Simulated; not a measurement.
## YbSn3: reading a single point

```xyz
4
Lattice="4.6598 0.0118 -0.0196 0.0118 4.7085 -0.0448 -0.0196 -0.0448 4.6758" Properties=species:S:1:pos:R:3 pbc="T T T"
Sn    0.2446    2.3635    2.2032
Sn    2.4736    4.6537    1.9271
Sn    2.3347    2.3150    4.4937
Yb   -0.0039    4.4239    4.4649
```

Single point with r2SCAN, with U_eff = 5.95 eV on Yb f (all-electron-ortho-atomic projectors), no spin polarisation. Cutoff 500 eV, PAW datasets, 4×4×4 (shifted by 0.5, 0, 0 steps) k mesh, fermi-dirac filling (width 0.1 eV).

Problem. Metal or insulator?

Solution. It is a metal, with about 0.29 states/eV a cell as the mean within 0.25 eV of the Fermi level, mostly Sn p (63 %) and Yb d (19 %).

Problem. Which element gives electrons and which takes them?

Solution. Bader charges in e: Yb +1.21, Sn -0.40. In the mean Yb gives up most and Sn takes most.

Problem. Where is the largest force?

Solution. The largest is on Yb4: 1.24 eV/Å, components (0.20, 1.19, -0.28). It makes 118° with the line to a nearest neighbour, Sn1 at 3.07 Å.

Problem. What do density and ELF say about some of the short contacts?

Solution. Sn–Yb at 3.07 Å: least valence density 0.18 e/Å³ and ELF 0.16 there. Sn–Sn at 3.10 Å: least valence density 0.23 e/Å³ and ELF 0.48 there. These are pseudo-fields; inside the PAW spheres they differ from the all-electron ones.

Problem. Is the cell too large or too small?

Solution. The pressure is 2.4 GPa (compression positive), so with the atoms held at these fractions the cell would first expand; the forces are large, so a full relaxation may end otherwise. The principal stresses -0.4, 2.4, 5.1 GPa differ, so its shape would change too.

Origin: a strained cell with displaced atoms, so it need not be a known compound. Caveats: no spin polarisation, so a magnetic state may lie lower; the k mesh is coarse if the cell is a metal.

Timing: the run behind this (4 atoms in its input) took 73 s of wall time on 2 threads (processor not recorded). The program was a development build.
